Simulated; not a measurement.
# Run, RbScSe$_{2}$

Input file of the program:

```yaml
crystal:
  lattice:
    - [2.04212784, 3.56890618, -0.00694279]
    - [-2.05124355, 3.57416864, -0.00048463]
    - [-0.00901738, -2.38903002, 7.62899468]
  atoms:
    - { symbol: Se, position: [0.133366, 0.319257, 0.709539] }
    - { symbol: Se, position: [0.798123, 0.675992, 0.290519] }
    - { symbol: Sc, position: [0.547871, 0.525678, 0.501295] }
    - { symbol: Rb, position: [0.943291, 0.982707, 0.026479] }
kpoints:
  mp_grid: { grid: [5, 5, 3], shift: [0.0, 0.0, 0.0] }
magnetization:
  spin_polarized: false
scf:
  occupations: { method: gaussian, width: 0.0674 }
  lower_state_search: "off"
  max_iter: 200
hamiltonian:
  pseudopotentials: { kind: paw }
  xc: pbe
basis:
  ecutwfc: 420
  fft_grid_basis: typed
output:
  forces: true
  stress: true
  eigenvalues: true
  bader: true
  populations: true
  elf: true
  write_potential: true
  volumetric_format: npy
  dos:
    e_range: [-12, 8]
    de: 0.05
    projected: { site_lists: { Rb: [Rb], Sc: [Sc], Se: [Se] } }
checkpoint:
  read: saved_state
```

The run starts from an earlier solution of this cell. 

Output (shortened):

```
Pseudopotentials: kind: paw
Pseudopotential: Se, paw, valence charge 16, recommended cutoff 420 eV (normal), Se.paw
Pseudopotential: Sc, paw, valence charge 11, recommended cutoff 420 eV (normal), Sc.paw
Pseudopotential: Rb, paw, valence charge 9, recommended cutoff 420 eV (normal), Rb.paw
Functional definition: PBE
  exchange = pbe_x(kappa = kappa, mu = beta*pi^2/3)
  correlation = pbe_c(beta = beta)
Crystal: 4 atoms, lattice volume = 111.496 Å³
Basis set: ecut = 420 eV, 2185 PW (Γ), exchange–correlation on 60×60×108 points (8 copies of the dense FFT grid, shifted against one another)
Bands: 32, of which v1, the nominal top of the filled ones, is band 26 counted from 1 (25 counted from 0)
Symmetry: 1 space group operations
Space group: P1 (ITA 1), of the structure as read, at distance tolerance 4.8e-5 Å
k-points: 38 of 75 (time reversal used)
Initial density: read from a saved state, or passed on in memory by an earlier SCF of this step, an earlier step, the calling program or the single point that the run made first
Functional: x = pbe(κ = 0.804, μ = 0.2195), c = pbe(β = 0.0667)
Free energy (F): -16346.6897 eV
Harris-Foulkes:  -16346.6897 eV  (|F-HF|=3.15e-8)
Internal energy: -16346.6897 eV  (E = F + TS)
E sigma→0 (E₀):  -16346.6897 eV
Fermi energy:    7.5758 eV
--- Forces (eV/Å), atoms counted from 1 ---
  atom   1  Se     1.7021     0.3452    -0.0200
  atom   2  Se    -0.7705     0.7127     1.1726
  atom   3  Sc    -1.0991    -1.3187    -0.2501
  atom   4  Rb     0.1675     0.2608    -0.9025
--- Stress (GPa, compression-positive) ---
        1.6841      -0.8443       1.7788
       -0.8443       1.9447      -0.2369
        1.7788      -0.2369       5.9606
  P = ⅓ Tr σ = 3.1964 GPa (31.964 kbar)
--- Bader charges: 4 sites ---
  site symbol  charge [e]  shift [e]
     0     Se     -1.2030     0.0001
     1     Se     -1.2356     0.0001
     2     Sc      1.7001     0.0000
     3     Rb      0.7385     0.0000
```

Origin: a known structure type with other elements, at an estimated volume, so it need not be a known compound. Caveats: atoms or cell far from equilibrium.

Timing: the run behind this (4 atoms in its input) needed 64 s of wall time on one thread (processor not recorded). The program was a development build.
